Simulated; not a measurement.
Al₄Sb₃P, ordered on the zincblende lattice (R3m) with 8 atoms a cell at its r2SCAN geometry, run in a PAW code at 2 levels of theory. These are computed values for a spin-unpolarised cell that may be hypothetical; none is a measurement.

The r2SCAN input:
```yaml
crystal:
  lattice:
    - [2.1229536648, 1.2256878697, 13.8859775768]
    - [-2.1229536648, 1.2256878697, 13.8859775768]
    - [0.0, -2.4513757399, 13.8859775768]
  atoms:
    - { symbol: P, position: [6.05577e-05, 6.05577e-05, 6.05577e-05] }
    - { symbol: Sb, position: [0.7463685073, 0.7463685073, 0.7463685073] }
    - { symbol: Sb, position: [0.4998109551, 0.4998109551, 0.4998109551] }
    - { symbol: Sb, position: [0.2532262297, 0.2532262297, 0.2532262297] }
    - { symbol: Al, position: [0.6823680445, 0.6823680445, 0.6823680445] }
    - { symbol: Al, position: [0.4358627181, 0.4358627181, 0.4358627181] }
    - { symbol: Al, position: [0.189321195, 0.189321195, 0.189321195] }
    - { symbol: Al, position: [0.9429817925, 0.9429817925, 0.9429817925] }
kpoints:
  mp_grid: { grid: [8, 8, 8] }
  band_path:
    path:
      - [0.0, 0.0, 0.0]
      - [-0.5, -0.5, -0.5]
      - [-0.5, -0.1718608299, -0.8281391701]
      - [-0.1718608299, 0.1718608299, -0.5]
      - [0.0, 0.0, -0.5]
      - [0.0, 0.335930415, -0.335930415]
      - [-0.335930415, 0.0, -0.664069585]
      - [-0.5, 0.0, -0.5]
    npoints: 1
hamiltonian:
  xc: r2scan
scf:
  occupations: { method: fixed }
  n_extra_bands: 6
output:
  forces: true
  stress: true
  eigenvalues: true
```

Main results, then, where recorded, the levels near the gap in eV from the Fermi energy (columns number the bands from 0), one row a point of the path (Γ, T, H₂, H₀, L, S₀, S₂, F):
```
Crystal: 8 atoms, lattice volume = 216.794 Å³
Symmetry: 6 space group operations
Space group: R3m (ITA 160)
```
```
Basis set: ecut = 500 eV, 5505 PW (Γ), FFT grids on a1−a3, a2−a3, a3
Bands: 37, of which v1, the nominal top of the filled ones, is band 31 counted from 1 (30 counted from 0)
k-points: 65 of 512 (time reversal used)
Free energy (F): -22420.757038 eV
Fermi energy:    6.024469 eV
--- Forces (eV/Å), atoms counted from 1 ---
  atom   1  P       0.00000      0.00000      0.00113
  atom   2  Sb      0.00000      0.00000    -0.00207
  atom   3  Sb      0.00000      0.00000    -0.00303
  atom   4  Sb      0.00000      0.00000    -0.00281
  atom   5  Al      0.00000      0.00000    -0.00096
  atom   6  Al      0.00000      0.00000      0.00273
  atom   7  Al      0.00000      0.00000      0.00293
  atom   8  Al      0.00000      0.00000      0.00205
--- Stress (GPa, compression-positive) ---
       -0.040309       0.000000       0.000000
        0.000000      -0.040309       0.000000
        0.000000       0.000000       0.046972
  P = ⅓ Tr σ = -0.0112 GPa (-0.112 kbar)
```
```tsv
band_26	band_27	band_28	band_29	band_30	band_31	band_32	band_33
-0.433	-0.433	-0.431	0.000	0.000	0.709	2.305	2.584
-0.706	-0.310	-0.310	-0.085	-0.085	0.887	2.287	2.689
-3.343	-2.462	-2.215	-2.024	-1.934	2.228	2.288	2.989
-3.343	-2.462	-2.215	-2.024	-1.934	2.228	2.288	2.989
-2.124	-2.096	-2.018	-1.452	-1.222	1.196	1.840	2.368
-3.330	-2.482	-2.205	-2.051	-1.897	2.116	2.573	2.636
-3.330	-2.482	-2.205	-2.051	-1.897	2.116	2.573	2.636
-2.553	-1.982	-1.706	-1.241	-1.061	1.087	1.501	1.808
```

The r2SCAN gap is direct at Γ: 0.71 eV.

HSE06. Against the first input these blocks differ (the band path and keys that only write files left aside):
```yaml
kpoints:
  mp_grid: { grid: [4, 4, 4] }
hamiltonian:
  xc: hse06
```

```
Basis set: ecut = 420 eV, 4253 PW (Γ), FFT grids on a1−a3, a2−a3, a3
Bands: 37, of which v1, the nominal top of the filled ones, is band 31 counted from 1 (30 counted from 0)
k-points: 13 of 64 (time reversal used)
Exchange kernel: α = 0.2500, screened, ω = 0.2079 Å⁻¹, Wigner–Seitz truncation, v(0) = 1039.9581 eV·Å³, q-mesh 4×4×4
hybrid outer 1: dexx = +1.692e-2 eV, tail = 6.88e-5 eV
hybrid outer 2: dexx = +1.087e-6 eV, tail = 9.61e-9 eV, Δε = 8.55e-4 eV, ΔF = 3.20e-3 eV/Å
Free energy (F): -22376.166197 eV
Fermi energy:    5.799488 eV
--- Forces (eV/Å), atoms counted from 1 ---
  atom   1  P       0.00000      0.00000    -0.00397
  atom   2  Sb      0.00000      0.00000      0.00914
  atom   3  Sb      0.00000      0.00000      0.01179
  atom   4  Sb      0.00000      0.00000      0.02057
  atom   5  Al      0.00000      0.00000    -0.00031
  atom   6  Al      0.00000      0.00000    -0.01105
  atom   7  Al      0.00000      0.00000    -0.01309
  atom   8  Al      0.00000      0.00000    -0.01311
--- Stress (GPa, compression-positive) ---
        0.118872       0.000000       0.000000
        0.000000       0.118872       0.000000
        0.000000       0.000000      -0.513550
  P = ⅓ Tr σ = -0.0919 GPa (-0.919 kbar)
```
```tsv
band_26	band_27	band_28	band_29	band_30	band_31	band_32	band_33
-0.445	-0.445	-0.419	0.000	0.000	0.975	2.581	2.878
-0.735	-0.319	-0.319	-0.084	-0.084	1.172	2.569	2.994
-3.492	-2.579	-2.276	-2.079	-1.984	2.553	2.610	3.334
-3.492	-2.579	-2.276	-2.079	-1.984	2.553	2.610	3.334
-2.196	-2.189	-2.071	-1.506	-1.266	1.531	2.135	2.682
-3.479	-2.596	-2.270	-2.104	-1.946	2.436	2.908	2.968
-3.479	-2.596	-2.270	-2.104	-1.946	2.436	2.908	2.968
-2.647	-2.067	-1.774	-1.263	-1.099	1.406	1.800	2.088
```

With HSE06 the gap is 0.98 eV and direct, at Γ. The mean stress is close to zero (-0.1 GPa). The stress of a hybrid is loosely converged here.

Small level splittings and stresses of the hybrids carry the error of their coarser meshes.

Totals of different functionals can't be compared.

Spin-orbit coupling is left out, which matters wherever the heavy atoms make up the band edges.

Time and hardware: 5 timed runs behind this (inputs of 8 atoms) took 21 s to 3.3 min of wall time each (median 49 s), on 4 threads of Arm Neoverse V2. Among them: r2SCAN single point, 27 s; r2SCAN relaxation, 59 s; HSE06 single point, 3.3 min. Launch command: `dft run input.yaml --threads 4 --pin off --max-ram 6451MiB --backend cpu --events-out ev --progress --plain --runs-dir out`. The times give a sense of scale, and aren't a controlled comparison. The hosts were shared with other jobs. The program was a development build.
